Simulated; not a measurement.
The calculation used DFT PBE, scalar-relativistic, plane waves, PAW. Settings: cutoff 420 eV, Γ-centred meshes spaced at most about 0.3 Å⁻¹, and about 0.25 Å⁻¹ or finer for metals (2π included), Gaussian smearing. No spin polarisation in the final relaxations.

These are static total energies at zero pressure.

Two forms of Cu3O were relaxed alike.

A.

```
CELL_PARAMETERS angstrom
0.00000 2.81649 2.81649
2.81649 0.00000 2.81649
2.81649 2.81649 0.00000
ATOMIC_POSITIONS crystal
Cu 0.25000 0.25000 0.25000
Cu 0.75000 0.75000 0.75000
Cu 0.50000 0.50000 0.50000
O 0.00000 0.00000 0.00000
```

B.

```
CELL_PARAMETERS angstrom
3.88682 0.00000 0.00000
0.00000 3.88682 0.00000
0.00000 0.00000 2.93766
ATOMIC_POSITIONS crystal
Cu 0.50000 0.50000 0.00000
Cu 0.00000 0.50000 0.50000
Cu 0.50000 0.00000 0.50000
O 0.00000 0.00000 0.00000
```

**Question.** Which arrangement of the elements on these sites is preferred, and by what margin?

**Answer.** B is lower, by 14 meV/atom. The two share one framework of sites and differ in which element sits where. A has the BiF3 (D0_3) type, space group Fm-3m (No. 225), 11.2 Å³/atom and no gap on its mesh; B has space group P4/mmm (No. 123), 11.1 Å³/atom and no gap. Counting Cu atoms around O (those within 1.25 times the shortest such distance or 1.15 times the sum of covalent radii, 1.27 where that leaves under three; a plus sign parts nearer from farther groups; the shortest distance is added where it exceeds 1.18 times the sum of covalent radii), A has O 8+6 from 2.4 Å and B has O 8+4 from 2.4 Å. Even the lower one lies +0.25 eV/atom against the reference forms of the elements (uncorrected), so neither is stable at this level. In A, Cu on a site of symmetry -43m is surrounded by 4 Cu at 2.44 Å, 4 O at 2.44 Å and 6 Cu at 2.82 Å; Cu on a site of symmetry m-3m has 8 Cu at 2.44 Å and 6 O at 2.82 Å; O has 8 Cu at 2.44 Å and 6 Cu at 2.82 Å. In B, Cu on a site of symmetry 4/mmm is surrounded by 8 Cu at 2.44 Å, 4 O at 2.75 Å and 2 Cu at 2.94 Å; Cu on a site of symmetry mmm is surrounded by 4 Cu at 2.44 Å, 4 O at 2.44 Å, 4 Cu at 2.75 Å and 2 Cu at 2.94 Å; O has 8 Cu at 2.44 Å, 4 Cu at 2.75 Å and 2 O at 2.94 Å. Both come from invented guesses. A third cell relaxed alike, in Pm-3m, lies 55 meV/atom below the lower of the two.

The k mesh leaves some 4 meV/atom of noise in the energy of each metallic cell. In Fm-3m, P4/mmm an odd number of electrons in the primitive cell allows no gap without spin; a larger cell or a magnetic state could open one. No Hubbard U is applied to the 3d shell of Cu. Cells relaxed within their symmetry can be saddle points.

Timing: 3 of the runs behind this (PBE cell relaxation; inputs of 4 atoms) took 38 to 54 s of wall time each, on one thread of Arm Neoverse V2. Launch command: `dft run input.yaml --threads 1 --pin off --max-ram 2560MiB --backend cpu --events-out ev --progress --plain --runs-dir out`. The hosts were shared, and the program was a development build.
